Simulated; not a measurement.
Theory: DFT PBE, scalar-relativistic, plane waves, PAW. Settings: cutoff 420 eV, Γ-centred meshes spaced at most about 0.3 Å⁻¹, and about 0.25 Å⁻¹ or finer for metals (2π included), Gaussian smearing. No spin polarisation.

These are static total energies at zero pressure.

Two forms of Ir2Rh were relaxed alike.

A.

```yaml
crystal:
  lattice:
    - [2.74073, 0.00000, 0.00000]
    - [-1.37036, 2.37354, 0.00000]
    - [0.00000, 0.00000, 13.29178]
  atoms:
    - { symbol: Ir, position: [0.33333, 0.66667, 0.91592] }
    - { symbol: Ir, position: [0.33333, 0.66667, 0.25093] }
    - { symbol: Ir, position: [0.66667, 0.33333, 0.08408] }
    - { symbol: Ir, position: [0.66667, 0.33333, 0.74907] }
    - { symbol: Rh, position: [0.33333, 0.66667, 0.58339] }
    - { symbol: Rh, position: [0.66667, 0.33333, 0.41661] }
```

B.

```yaml
crystal:
  lattice:
    - [2.72672, 0.00000, 0.00000]
    - [-1.36336, 2.36141, 0.00000]
    - [0.00000, 0.00000, 6.68094]
  atoms:
    - { symbol: Ir, position: [0.33333, 0.66667, 0.66617] }
    - { symbol: Ir, position: [0.66667, 0.33333, 0.33383] }
    - { symbol: Rh, position: [0.00000, 0.00000, 0.00000] }
```

**Question.** Which is lower in energy, and by how much?

**Answer.** B is lower, by 68 meV/atom. A has Ir and Rh ordered on hcp sites, space group P-3m1 (No. 164), 14.4 Å³/atom and no gap on its mesh; B has Ir and Rh ordered on fcc sites, space group P-3m1 (No. 164), 14.3 Å³/atom and no gap. Counting all near atoms (those within 1.25 times the shortest distance at each site), A and B both have Ir 12, Rh 12. Both come from invented guesses. Checks on B: no imaginary mode at Γ (other wave vectors untested).

These runs have no spin–orbit coupling, which can matter for Ir. Cells relaxed within their symmetry can be saddle points.
